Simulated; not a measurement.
Method: DFT PBE, scalar-relativistic, plane waves, PAW. All cells share a 420 eV cutoff and Γ-centred k meshes spaced at most about 0.3 Å⁻¹ (about 0.25 or finer for metals, 2π included). Spin is collinear in cells that carry moments; the others ran without spin or lost their moments.

These are static total energies at zero pressure.

Two relaxed structures of Mg3NbO2:

A. (parallel moments up to 2.1 μB)

```cif
data_structure
_symmetry_space_group_name_H-M 'P6/mmm'
_symmetry_Int_Tables_number 191
_cell_length_a 6.5578
_cell_length_b 6.5578
_cell_length_c 3.1195
_cell_angle_alpha 90.000
_cell_angle_beta 90.000
_cell_angle_gamma 120.000
_cell_volume 116.18
loop_
_atom_site_label
_atom_site_type_symbol
_atom_site_symmetry_multiplicity
_atom_site_Wyckoff_symbol
_atom_site_fract_x
_atom_site_fract_y
_atom_site_fract_z
_atom_site_occupancy
Mg1 Mg 3 g 0.50000 0.00000 0.50000 1
Nb1 Nb 1 b 0.00000 0.00000 0.50000 1
O1 O 2 d 0.33333 0.66667 0.50000 1
```

B. (no moments)

```cif
data_structure
_symmetry_space_group_name_H-M 'P4/mmm'
_symmetry_Int_Tables_number 123
_cell_length_a 2.8224
_cell_length_b 2.8224
_cell_length_c 10.7629
_cell_angle_alpha 90.000
_cell_angle_beta 90.000
_cell_angle_gamma 90.000
_cell_volume 85.74
loop_
_atom_site_label
_atom_site_type_symbol
_atom_site_symmetry_multiplicity
_atom_site_Wyckoff_symbol
_atom_site_fract_x
_atom_site_fract_y
_atom_site_fract_z
_atom_site_occupancy
Mg1 Mg 2 g 0.00000 0.00000 0.72885 1
Mg2 Mg 1 d 0.50000 0.50000 0.50000 1
Nb1 Nb 1 a 0.00000 0.00000 0.00000 1
O1 O 2 h 0.50000 0.50000 0.88761 1
```

Question: Which form is favoured at zero pressure, and by what margin per atom?

Answer: B is lower, by 0.32 eV/atom. A has space group P6/mmm (No. 191), 19.4 Å³/atom and no gap on its mesh; B has space group P4/mmm (No. 123), 14.3 Å³/atom and no gap. Counting O atoms around Mg and Nb (those within 1.25 times the shortest such distance or 1.15 times the sum of covalent radii; the shortest distance is added where it is long for a bond; a slash parts the counts of unlike sites), A has Mg 2, Nb 6 from 3.8 Å and B has Mg 4 from 2.6 Å/2+8 from 4.2 Å, Nb 8. Their magnetic states differ too. The denser one is the lower, and pressure would at first widen the difference. In A, Mg has 2 O at 1.89 Å, 6 Mg at 3.12–3.28 Å and 2 Nb at 3.28 Å; around Nb lie 2 Nb at 3.12 Å, 6 Mg at 3.28 Å and 6 O at 3.79 Å; O has 3 Mg at 1.89 Å, 2 O at 3.12 Å, 6 Mg at 3.65 Å, 3 Nb at 3.79 Å and 3 O at 3.79 Å. In B, Mg on a site of symmetry 4mm is surrounded by 4 O at 2.63 Å, 4 Mg at 2.82 Å, 1 Nb at 2.92 Å and 4 Mg at 3.17 Å; around Nb lie 8 O at 2.33 Å, 4 Nb at 2.82 Å and 2 Mg at 2.92 Å; around O lie 4 Nb at 2.33 Å, 1 O at 2.42 Å, 4 Mg at 2.63 Å and 4 O at 2.82 Å; 1 more site not described. Both come from invented guesses. The lowest form computed isn't among them: it has space group P6/mmm (No. 191), 13.7 Å³/atom and lies 129 meV/atom below the best shown.

In P4/mmm an odd number of electrons in the primitive cell allows no gap without spin; a larger cell or a magnetic state could open one. A magnetic state wasn't ruled out in cells without spin, among them P4/mmm. Another magnetic order may lie lower. Cells relaxed within their symmetry can be saddle points. Some candidate types were left out of the draw beforehand, so a known form may be missing.
